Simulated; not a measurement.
The calculation used DFT PBE, scalar-relativistic, plane waves, PAW. All cells share a 420 eV cutoff and Γ-centred k meshes spaced about 0.3 Å⁻¹ or finer (0.25 for metals, 2π included). No spin polarisation in the final relaxations.

All energies are static (0 K, no zero-point motion). All come from trial cells, and lower structures may exist.

**Question.** Order these relaxed structures of Mg₃O₂ by energy, lowest first, with the energy over the lowest of them.
A. Space group I4/mmm (No. 139), tetragonal, a = 3.017 Å, c = 13.308 Å. Around Mg on a site of symmetry 4mm lie 5 O at 2.13–2.14 Å; Mg on a site of symmetry 4/mmm has 2 O at 2.26 Å; O is surrounded by 6 Mg at 2.13–2.26 Å.
B. Space group R-3m (No. 166), trigonal, a = 3.058 Å, c = 22.389 Å. Mg on a site of symmetry 3m has 3 O at 2.16 Å; around Mg on a site of symmetry -3m lie 6 O at 2.14 Å; O has 6 Mg at 2.14–2.16 Å.

**Answer.** B (0 meV/atom), A (50 meV/atom). Forms: B anti-tetradymite type, R-3m; A I4/mmm. Counting O atoms around Mg (those within 1.25 times the shortest such distance or 1.15 times the sum of covalent radii; a slash parts the counts of unlike sites): B has Mg 3/6; A has Mg 2/5.

With atoms moved at random, R-3m came back. Without a clear test, and held by symmetry: I4/mmm. Some candidate types were left out of the draw beforehand, so a known form may be missing.

Cost: 4 of the runs behind this (PBE cell relaxation; inputs of 5 atoms) took 26 s to 2.9 min of wall time each, on one thread of AMD EPYC (Zen 3). Launch command: `dft run input.yaml --threads 1 --pin off --max-ram 2560MiB --backend cpu --events-out ev --progress --plain --runs-dir out`. The hosts were shared with other jobs. The program was a development build.
